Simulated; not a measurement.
# N started on a F site in rocksalt LiF, 64 atoms, charge −2

These are results of DFT, PBEsol, PAW, plane waves, not measurements.

Command:

```sh
dft run in.yaml --threads 8 --pin off --max-ram 15200MiB --runs-dir r --events-out ev --progress --plain
```

The input less its lattice and atoms:

```yaml
crystal:
  symmetry: { detect: false }
kpoints:
  mp_grid: { grid: [1, 1, 1], shift: [0.25, 0.25, 0.25] }
hamiltonian:
  xc: pbesol
total_charge: -2
scf:
  occupations: { method: fermi_dirac, width: 0.01 }
relax:
  f_tol: 0.03
  max_steps: 80
  escape_saddle: false
  adjacent_minimum: "off"
output:
  forces: true
  eigenvalues: true
  populations: true
  charged_corrections: { epsilon: 9 }
```

Start:

```xyz
64
Lattice="8.0152 0.0000 0.0000 0.0000 8.0152 0.0000 0.0000 0.0000 8.0152" Properties=species:S:1:pos:R:3 pbc="T T T"
F     2.0027    0.0146    8.0081
F     1.9881    8.0018    4.0412
F     1.9896    4.0089    0.0385
F     5.9869    0.0213    8.0071
F     6.0206    7.9854    4.0262
F     5.9984    4.0124    8.0125
F     6.0436    4.0256    3.9860
F     0.0197    2.0078    7.9973
F     8.0045    2.0234    4.0164
F     8.0077    5.9914    8.0082
F     0.0092    6.0478    4.0163
F     4.0142    1.9769    8.0151
F     3.9910    2.0127    4.0248
F     3.9967    5.9676    7.9892
F     4.0395    6.0096    4.0023
F     0.0299    8.0108    1.9903
F     8.0017    0.0245    6.0218
F     0.0088    4.0177    1.9907
F     0.0005    4.0000    6.0198
F     4.0038    0.0184    1.9980
F     4.0031    7.9900    6.0126
F     4.0539    3.9813    1.9874
F     3.9965    4.0056    5.9977
F     1.9993    2.0136    2.0100
F     1.9786    2.0476    6.0409
F     2.0162    5.9880    1.9937
F     2.0186    6.0178    6.0059
F     5.9887    1.9899    2.0467
F     6.0113    2.0173    6.0212
F     6.0164    6.0069    1.9893
F     6.0129    6.0114    6.0023
N     2.0316    4.0310    3.9939
Li    0.0020    8.0060    7.9880
Li    8.0097    8.0137    4.0069
Li    7.9896    3.9846    7.9959
Li    7.9777    3.9989    4.0239
Li    3.9954    0.0046    7.9971
Li    4.0203    8.0149    3.9921
Li    4.0180    4.0092    0.0152
Li    4.0100    3.9926    3.9910
Li    1.9716    2.0172    0.0036
Li    1.9799    2.0127    3.9995
Li    1.9905    6.0168    0.0218
Li    2.0032    5.9950    3.9956
Li    6.0239    1.9980    7.9899
Li    6.0075    2.0144    4.0233
Li    6.0227    6.0043    8.0063
Li    6.0052    6.0082    3.9964
Li    2.0074    7.9886    2.0378
Li    1.9957    7.9733    6.0405
Li    1.9926    4.0330    2.0048
Li    1.9988    3.9876    6.0165
Li    6.0290    8.0019    2.0130
Li    6.0175    7.9786    6.0328
Li    6.0288    4.0160    2.0260
Li    5.9742    4.0368    6.0005
Li    0.0089    2.0229    1.9928
Li    0.0288    2.0022    6.0342
Li    7.9972    6.0223    2.0339
Li    8.0129    5.9881    6.0288
Li    3.9605    1.9984    1.9996
Li    4.0114    2.0329    6.0012
Li    3.9948    5.9798    2.0071
Li    4.0187    6.0036    6.0158
```

Steps:

| step | energy less the first (eV) | largest force component (eV/Å) |
| --- | --- | --- |
| start | 0.000 | 1.927 |
| 1 | -1.938 | 1.189 |
| 2 | -2.689 | 0.170 |
| 3 | -2.705 | 0.031 |
| 4 | -2.706 | 0.004 |

A structure on the way, about -2.69 eV from the start:

```xyz
64
Lattice="8.0152 0.0000 0.0000 0.0000 8.0152 0.0000 0.0000 0.0000 8.0152" Properties=species:S:1:pos:R:3 pbc="T T T"
F     2.0036    8.0144    0.0007
F     2.0027    8.0148    4.0095
F     2.0027    4.0059    0.0035
F     6.0092    8.0136    0.0005
F     6.0101    0.0003    4.0110
F     6.0094    4.0064    8.0148
F     6.0154    4.0061    4.0091
F     7.9973    1.9858    0.0015
F     7.9106    1.8998    4.0100
F     7.9959    6.0273    8.0136
F     7.9115    6.1197    4.0113
F     4.0239    1.9853    0.0039
F     4.1112    1.9009    4.0084
F     4.0233    6.0250    0.0005
F     4.1133    6.1146    4.0099
F     7.9974    8.0128    1.9871
F     7.9976    0.0026    6.0311
F     7.9101    4.0071    1.8980
F     7.9098    4.0038    6.1168
F     4.0229    8.0130    1.9892
F     4.0220    8.0148    6.0300
F     4.1153    4.0069    1.9030
F     4.1087    4.0051    6.1151
F     2.0024    1.8957    1.9038
F     2.0042    1.9032    6.1192
F     2.0014    6.1139    1.8977
F     2.0021    6.1149    6.1155
F     6.0118    1.9844    1.9888
F     6.0089    1.9855    6.0309
F     6.0120    6.0275    1.9886
F     6.0122    6.0258    6.0290
N     2.0009    4.0081    4.0063
Li    0.0082    8.0115    0.0008
Li    0.0022    0.0016    4.0113
Li    0.0007    4.0066    8.0150
Li    0.1328    4.0009    4.0150
Li    3.9970    8.0128    0.0021
Li    4.0032    8.0144    4.0083
Li    4.0026    4.0078    0.0016
Li    3.8658    4.0041    4.0023
Li    2.0021    2.0074    0.0045
Li    2.0016    2.1396    4.0007
Li    2.0022    6.0058    8.0144
Li    1.9954    5.8722    4.0145
Li    6.0089    2.0102    8.0148
Li    6.0094    2.0054    4.0097
Li    6.0098    6.0006    0.0028
Li    6.0113    6.0065    4.0102
Li    2.0020    8.0117    2.0090
Li    2.0050    0.0002    6.0089
Li    1.9928    4.0148    2.1407
Li    2.0038    3.9967    5.8736
Li    6.0097    8.0141    2.0133
Li    6.0093    8.0109    6.0052
Li    6.0117    4.0045    2.0103
Li    6.0092    4.0065    6.0091
Li    0.0489    2.0530    2.0543
Li    0.0483    2.0478    5.9669
Li    0.0465    5.9609    2.0593
Li    0.0507    5.9570    5.9636
Li    3.9545    2.0532    2.0526
Li    3.9570    2.0540    5.9627
Li    3.9533    5.9559    2.0603
Li    3.9532    5.9570    5.9606
```

End:

```xyz
64
Lattice="8.0152 0.0000 0.0000 0.0000 8.0152 0.0000 0.0000 0.0000 8.0152" Properties=species:S:1:pos:R:3 pbc="T T T"
F     2.0023    8.0137    0.0015
F     2.0023    8.0137    4.0092
F     2.0023    4.0060    0.0016
F     6.0098    8.0136    0.0015
F     6.0099    8.0137    4.0093
F     6.0098    4.0060    0.0015
F     6.0101    4.0061    4.0091
F     7.9959    1.9844    0.0013
F     7.9097    1.8985    4.0094
F     7.9956    6.0278    0.0013
F     7.9098    6.1140    4.0093
F     4.0240    1.9843    0.0016
F     4.1100    1.8984    4.0089
F     4.0239    6.0277    0.0016
F     4.1101    6.1139    4.0089
F     7.9958    8.0135    1.9875
F     7.9958    8.0138    6.0310
F     7.9098    4.0064    1.9012
F     7.9097    4.0060    6.1167
F     4.0241    8.0136    1.9874
F     4.0239    8.0139    6.0307
F     4.1101    4.0062    1.9015
F     4.1099    4.0058    6.1168
F     2.0026    1.8982    1.9015
F     2.0024    1.8987    6.1168
F     2.0022    6.1138    1.9012
F     2.0021    6.1139    6.1168
F     6.0097    1.9844    1.9875
F     6.0098    1.9843    6.0309
F     6.0099    6.0279    1.9874
F     6.0100    6.0277    6.0308
N     2.0022    4.0062    4.0090
Li    0.0108    8.0137    0.0017
Li    0.0053    8.0140    4.0092
Li    0.0053    4.0062    0.0014
Li    0.1541    4.0066    4.0106
Li    3.9938    8.0134    0.0014
Li    3.9992    8.0137    4.0090
Li    3.9991    4.0062    0.0014
Li    3.8502    4.0053    4.0077
Li    2.0024    2.0092    0.0017
Li    2.0033    2.1580    4.0093
Li    2.0023    6.0030    0.0014
Li    2.0012    5.8542    4.0090
Li    6.0100    2.0145    0.0017
Li    6.0098    2.0092    4.0091
Li    6.0097    5.9976    0.0014
Li    6.0099    6.0031    4.0092
Li    2.0024    8.0136    2.0121
Li    2.0025    8.0138    6.0060
Li    2.0026    4.0075    2.1609
Li    2.0018    4.0046    5.8571
Li    6.0101    8.0138    2.0176
Li    6.0096    8.0134    6.0007
Li    6.0101    4.0062    2.0121
Li    6.0098    4.0061    6.0060
Li    0.0356    2.0395    2.0424
Li    0.0345    2.0381    5.9770
Li    0.0345    5.9738    2.0416
Li    0.0348    5.9738    5.9770
Li    3.9700    2.0384    2.0411
Li    3.9702    2.0384    5.9769
Li    3.9699    5.9738    2.0417
Li    3.9688    5.9725    5.9756
```

The calculation finished and met its thresholds.

Time: 8.4 s of wall time on 8 threads of an EPYC 9R45 processor, on a host shared with other runs; peak host memory 1 GiB.

Task: How much energy did the relaxation gain, and which atom moved most?

Result: 2.71 eV in 4 steps, from a start with small random displacements; atom 36 (Li) moved 0.19 Å, the median atom 0.05 Å (drift of the whole cell removed).

The one k point has no symmetry partners, which can distort the end along one axis.
